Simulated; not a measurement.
input.yaml

```yaml
crystal:
  lattice:
    - [2.7701862989, 0.0, 0.0]
    - [-1.3850931494, 2.399051708, 0.0]
    - [0.0, 0.0, 9.5658032464]
  atoms:
    - { symbol: Mo, position: [1.0, 0.0, 0.0] }
    - { symbol: Mo, position: [1.0, 0.0, 0.5] }
    - { symbol: Mo, position: [0.3333333333, 0.6666666667, 0.25] }
    - { symbol: Mo, position: [0.6666666667, 0.3333333333, 0.75] }
hamiltonian:
  xc: lda
  pseudopotentials:
    kind: paw
    paw:
      Mo: "pseudopotentials/Mo.paw"
basis:
  ecutwfc: 420
  fft_grid_basis: typed
kpoints:
  mp_grid: { grid: [15, 15, 4], shift: [0, 0, 0] }
magnetization:
  spin_polarized: false
scf:
  occupations: { method: fermi_dirac, width: 0.1 }
  lower_state_search: "off"
output:
  stress: true
  write_density: true
  write_potential: true
  elf: true
  volumetric_format: npy
```

and its output:

```
Warning: the record states the generating functional pbe (its physics header spells it `PBE`), which answers neither for hamiltonian.xc's functional nor for the lda family's — results may be inconsistent (PPs are generated against a specific XC)
Engine: dft, aarch64-unknown-linux-gnu
Pseudopotentials: kind: paw
Pseudopotential: Mo, paw, valence charge 14, recommended cutoff 420 eV (normal) 
Functional definition: SPW92
  exchange = slater_x
  correlation = pw_c
Crystal: 4 atoms, lattice volume = 63.573 Å³
Basis set: ecut = 420 eV, 1255 PW (Γ)
Bands: 34, of which v1, the nominal top of the filled ones, is band 28 counted from 1 (27 counted from 0)
Symmetry: 24 space group operations
Space group: P63/mmc (ITA 194), of the structure as read, at distance tolerance 4.0e-5 Å
k-points: 81 of 900
Non-local potential: Mo, projectors of the file, l = 0: 3, l = 1: 2, l = 2: 2, l = 3: 1
PAW form: soft (Blöchl's): semilocal exchange-correlation on the pseudo side does not see the compensation charge
PAW frozen core: Mo, regenerated for the run's functional, and the local potential with it (the file was generated under x = pbe(κ = 0.804, μ = 0.2195149727645171), c = pbe(β = 0.06672455060314922))
PAW one-centre angular grid: Mo, 590 points (default); XC on 64 Gauss nodes
Initial density: superposition of atomic densities (neutral atoms: chi_scale 0, normalization atom), corrected by the library's trained network
Initial wavefunctions: pseudopotential atomic-orbital guess
Functional: x = slater, c = lda
SCF iter   1: F=—  HF=-19369.724206 eV  |F-HF|=—  |Δ(HF+E_count)|=         —  Δρ=8.42e-3  dr2=5.20e-2  ethr=1.77e-3  ⟨swp⟩=4.9  Hψ=9939  notcnv=0
SCF iter   2: F=—  HF=-19369.720229 eV  |F-HF|=—  |Δ(HF+E_count)|=   3.98e-3  Δρ=4.64e-3  dr2=1.35e-2  ethr=9.29e-5  ⟨swp⟩=1.1  Hψ=3409  notcnv=0
SCF iter   3: F=—  HF=-19369.718397 eV  |F-HF|=—  |Δ(HF+E_count)|=   1.83e-3  Δρ=6.46e-4  dr2=2.17e-4  ethr=2.41e-5  ⟨swp⟩=2.4  Hψ=3669  notcnv=0
SCF iter   4: F=—  HF=-19369.718351 eV  |F-HF|=—  |Δ(HF+E_count)|=   4.58e-5  Δρ=1.03e-4  dr2=5.14e-6  ethr=3.87e-7  ⟨swp⟩=2.3  Hψ=3667  notcnv=0
SCF iter   5: F=—  HF=-19369.718351 eV  |F-HF|=—  |Δ(HF+E_count)|=   5.45e-8  Δρ=2.02e-5  dr2=2.13e-7  ethr=9.18e-9  ⟨swp⟩=2.3  Hψ=4063  notcnv=0
SCF iter   6: F=-19369.718351 eV  HF=-19369.718351 eV  |F-HF|=2.35e-9  |Δ(HF+E_count)|=   4.26e-8  Δρ=3.76e-6  dr2=6.12e-9  ethr=1.79e-10  ⟨swp⟩=7.6  Hψ=16373  notcnv=0
SCF 1 converged in 6 iterations: F = -19369.718351 eV  dr2 = 6.12e-9
SCF converged after 6 iterations
Free energy (F): -19369.718351 eV
Harris-Foulkes:  -19369.718351 eV  (|F-HF|=2.35e-9)
Internal energy: -19369.545756 eV  (E = F + TS)
E sigma→0 (E₀):  -19369.632054 eV
Entropy (-TS):   -0.172595 eV (-43.149 meV/atom)
Fermi energy:    20.069000 eV
--- Per-component energies (eV) ---
  E_band       = -247.273013
  E_kinetic    = 1765.329373
  E_local      = -3221.343256  (includes V_loc(G=0)·N_el)
  E_nonlocal   = 593.061422
  E_hartree    = 1059.747238
  E_xc         = -728.756298
  E_vxc        = -913.426638  (∫ρ·V_xc dr)
  E_paw        = -12358.050493  (= ΣΔE_a)
  E_vpaw       = -590.387130  (= ΣTr[D̂ρ^β])
  E_aug_tail   = 0.000106  (compensation charges beyond the density's cutoff)
  E_ewald      = -6481.425113
  E_core_change = 1.891265  (= ΣΔE_core)
  E_smearing   = -0.172595  (= −TS)
  E_closure    = 0.000000  (closes the sum)
  Σ components = -19369.718351   (vs F -19369.718351, Δ=0.00e0)
--- Stress (GPa, compression-positive) ---
      -10.132809       0.000000       0.000000
        0.000000     -10.132809       0.000000
        0.000000       0.000000      -8.752606
  P = ⅓ Tr σ = -9.6727 GPa (-96.727 kbar)
--- Band table (eV; the first three rows and the last of 81) ---
  k-point 0: bands = ["-40.5851", "-40.5028", "-40.4805", "-40.3965", "-15.2466", "-14.6757", "-14.6678", "-14.0614", "-14.0162", "-14.0162", "-13.9643", "-13.9643", "-13.9369", "-13.9369", "-13.8842", "-13.8842", "13.2304", "14.9822", "14.9937", "15.3509", "18.3579", "18.3847", "18.6617", "19.2616", "19.2616", "19.3907", "19.3907", "19.6717", "19.6717", "19.8413", "19.8413", "21.0507", "21.6099", "21.6099"]
  k-point 1: bands = ["-40.5782", "-40.5291", "-40.4540", "-40.4037", "-15.2040", "-14.8956", "-14.4428", "-14.1093", "-14.0115", "-14.0115", "-13.9788", "-13.9788", "-13.9223", "-13.9223", "-13.8891", "-13.8891", "13.3797", "14.4011", "15.3261", "15.3711", "18.2823", "18.5924", "18.9028", "19.2985", "19.2985", "19.4114", "19.4114", "19.6403", "19.6403", "19.7826", "19.7826", "20.6718", "21.7072", "21.7072"]
  k-point 2: bands = ["-40.5584", "-40.5584", "-40.4241", "-40.4241", "-15.0816", "-15.0816", "-14.2443", "-14.2443", "-13.9981", "-13.9981", "-13.9981", "-13.9981", "-13.9028", "-13.9028", "-13.9028", "-13.9028", "13.8010", "13.8010", "15.3997", "15.3997", "18.4254", "18.4254", "19.3830", "19.3830", "19.3830", "19.3830", "19.6677", "19.6677", "19.6677", "19.6677", "19.7972", "19.7972", "21.9367", "21.9367"]
  k-point 80: bands = ["-40.2852", "-40.2852", "-40.2629", "-40.2629", "-14.9650", "-14.9650", "-14.9209", "-14.9209", "-14.7885", "-14.7885", "-14.7507", "-14.7507", "-14.3397", "-14.3397", "-14.3342", "-14.3342", "16.4740", "16.4740", "17.2645", "17.2645", "17.6783", "17.6783", "17.7032", "17.7032", "18.8787", "18.8787", "18.8819", "18.8819", "20.5202", "20.5202", "21.3592", "21.3592", "23.2808", "23.2808"]
```

Launched by

```sh
dft run input.yaml --threads 2 --pin off --max-ram 5120MiB --backend cpu --events-out ev --progress --plain --runs-dir out
```

On 2 threads of Arm Neoverse V1 (shared host) this took about 5.4 s of wall time and 11 s of CPU time.
